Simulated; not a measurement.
SnS (rocksalt): a single-point calculation in a PAW code (r2SCAN). The cell was relaxed with r2SCAN and then strained (epitaxial -1.0 % in the xy plane, free normal strain +0.22 %), with the atoms relaxed again with r2SCAN; k points keep the names of the unstrained zone.

Input file:
```yaml
crystal:
  lattice:
    - [0.0, 2.8745295681, 2.9098739582]
    - [2.8745295681, 0.0, 2.9098739582]
    - [2.8745295681, 2.8745295681, 0.0]
  atoms:
    - { symbol: Sn, position: [0.0, 0.0, 0.0] }
    - { symbol: S, position: [0.5, 0.5, 0.5] }
kpoints:
  mp_grid: { grid: [8, 8, 8] }
  band_path:
    path:
      - [0.0, 0.0, 0.0]
      - [0.5, 0.0, 0.5]
      - [0.625, 0.25, 0.625]
      - [0.375, 0.375, 0.75]
      - [0.5, 0.5, 0.5]
      - [0.5, 0.25, 0.75]
      - [0.5, 0.475, 0.525]
      - [0.054932, 0.062174, -0.476318]
      - [-0.051514, 0.010986, 0.469971]
    npoints: 1
hamiltonian:
  xc: r2scan
scf:
  occupations: { method: fermi_dirac, width: 0.02 }
  n_extra_bands: 4
output:
  forces: true
  stress: true
  eigenvalues: true
```

Command: `dft run input.yaml --threads 2 --pin off --max-ram 20275MiB --backend cpu --events-out ev --progress --plain --runs-dir out`. Wall time 2.6 s on 2 threads of AMD EPYC 7R13 Processor (Zen 3), on a shared host, load about 3.5 per core; peak host memory 0.68 GiB.

Abridged output:
```
scf.n_extra_bands = 4 over 10 filled bands (N_el = 20.0): the run solves 14 bands
Functional definition: r2SCAN
Crystal: 2 atoms, lattice volume = 48.088 Å³
Basis set: ecut = 500 eV, 1243 PW (Γ)
Symmetry: 16 space group operations
Space group: I4/mmm (ITA 139)
k-points: 59 of 512
preconditioner: auto → none  [σ=0.020 eV  ℏωp=23.9 eV]
Free energy (F): -6945.237786 eV
Fermi energy:    9.319420 eV
--- Forces (eV/Å), atoms counted from 1 ---
  atom   1  Sn      0.00000      0.00000      0.00000
  atom   2  S       0.00000      0.00000      0.00000
--- Stress (GPa, compression-positive) ---
        1.642586       0.000000       0.000000
        0.000000       1.642586       0.000000
        0.000000       0.000000       0.002225
  P = ⅓ Tr σ = 1.0958 GPa (10.958 kbar)
```

The file bands.tsv (bands near the Fermi energy, numbered from 0, rounded):
```tsv
# k_distance	band_5	band_6	band_7	band_8	band_9	band_10	band_11	band_12	band_13
# fermi_ev = 9.319420
# [0, 0, 0] at k_distance = 0.000000
# [0.5, 0, 0.5] at k_distance = 1.092907
# [0.625, 0.25, 0.625] at k_distance = 1.476968
# [0.375, 0.375, 0.75] at k_distance = 2.144886
# [0.5, 0.5, 0.5] at k_distance = 2.808744
# [0.5, 0.25, 0.75] at k_distance = 3.576866
# [0.5, 0.475, 0.525] at k_distance = 4.268177
# [0.054932, 0.062174, -0.476318] at k_distance = 5.824342
# [-0.051514, 0.010986, 0.469971] at k_distance = 7.712971
# levels_relative_to = fermi_ev
0.000	-15.349	-5.240	-3.438	-3.438	-3.325	4.466	4.774	4.774	5.694
1.093	-13.784	-6.767	-6.493	-4.912	-4.770	2.710	5.226	5.532	5.585
1.477	-13.803	-7.895	-6.332	-4.345	-3.223	2.850	3.464	4.911	5.484
2.145	-13.835	-7.922	-6.292	-4.314	-3.134	2.899	3.467	4.746	5.566
2.809	-14.182	-9.174	-3.169	-3.148	-0.298	0.320	0.999	1.070	8.386
3.577	-13.780	-7.767	-5.937	-5.903	-1.614	1.465	4.189	4.310	7.597
4.268	-14.173	-9.153	-3.296	-3.190	-0.174	-0.043	1.105	1.426	8.287
5.824	-14.170	-9.131	-3.428	-3.192	-0.205	-0.079	1.149	1.635	8.206
7.713	-14.170	-9.128	-3.403	-3.208	-0.223	-0.100	1.097	1.719	8.184
```
In order the rows are Γ, X, U, K, L, W, (1/2, 0.475, 0.525), (0.055, 0.062, -0.476), (-0.052, 0.011, 0.470).

r2SCAN shows no clear gap: PBE's bands cross or nearly cross beside k = (-0.052, 0.011, 0.470), and the 0.12 eV read at that one point says little, since a crossing moves with the functional. The gap is the least over the mesh and the extra points. The mean pressure at these positions is +1.10 GPa, compression counted positive.

Note: simulated data, non-magnetic, for a generated structure that need not be the stable one.

Spin-orbit coupling is left out, which matters wherever the heavy atoms make up the band edges.
